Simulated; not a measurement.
## What relativity does to Sb2Au

```yaml
crystal:
  lattice:
    - [0.00000, 3.44125, 3.44125]
    - [3.44125, 0.00000, 3.44125]
    - [3.44125, 3.44125, 0.00000]
  atoms:
    - { symbol: Sb, position: [0.25000, 0.25000, 0.25000] }
    - { symbol: Sb, position: [0.75000, 0.75000, 0.75000] }
    - { symbol: Au, position: [0.00000, 0.00000, 0.00000] }
```

The cell comes from a relaxation on PAW files under the same functional, begun from a database entry that needn't be the ground state.

All-electron LAPW under PBE, with a Γ-centred 9×9×9 k mesh, Fermi–Dirac smearing of 0.05 eV, no spin polarisation. The basis error target is 0.5 meV/atom. The same cell is solved at each level of relativity (Schrödinger's equation, the scalar-relativistic one, Dirac's), and each level may then relax the cell.

The elements are taken as Au fcc, Sb A7, each relaxed on PAW files under the same functional and computed by the same method as the compound; zero-point and thermal terms are left out. Formation energies keep the scalar-relativistic cells of compound and elements, so at the other levels neither side is at rest.

The relaxed volume lies +11 % from the database entry's, so this cell isn't the real material's; missing dispersion or a faulty entry can cause that.

```
                   level  P at the cell (GPa)  gap (eV)  ΔE(formation) at the fixed cells (eV/atom)  relaxed V (Å³/atom)
     scalar-relativistic                -0.03      0.00                                       0.059                27.17
        non-relativistic                 6.10      0.00                                           ?                29.63
with spin–orbit coupling                    ?      0.00                                       0.061                    –
```

**Question.** What belongs in the row "with spin–orbit coupling", column "P at the cell (GPa)"?

**Answer.** -0.26.

**Question.** Give the missing entry: row "non-relativistic", column "ΔE(formation) at the fixed cells (eV/atom)".

**Answer.** 0.202.

**Question.** Does scalar relativity shrink or swell this crystal?

**Answer.** It shrinks it by 8.3 % in volume against the non-relativistic cell.

**Question.** How do the Löwdin populations move when relativity is switched off?

**Answer.** Sb 5s 1.94 → 1.88, Sb 5p 3.21 → 3.34, Au 6s 0.89 → 0.64, Au 5d 9.61 → 9.74 electrons an atom. The projections hold only the shells that the free atoms fill, so charge of other character is partly counted to these shells and partly left out.

Time and hardware: 5 timed runs behind this (inputs of 3 atoms) took 47 s to 7.1 min of wall time each (median 60 s), on one thread of Intel Xeon Platinum 8259CL (Skylake/Cascade Lake). Launch command: `dft run input.yaml --threads 1 --pin off --max-ram 3072MiB --backend cpu --events-out ev --progress --plain --runs-dir out`. The hosts were shared, so the times are rough. The program was a development build.
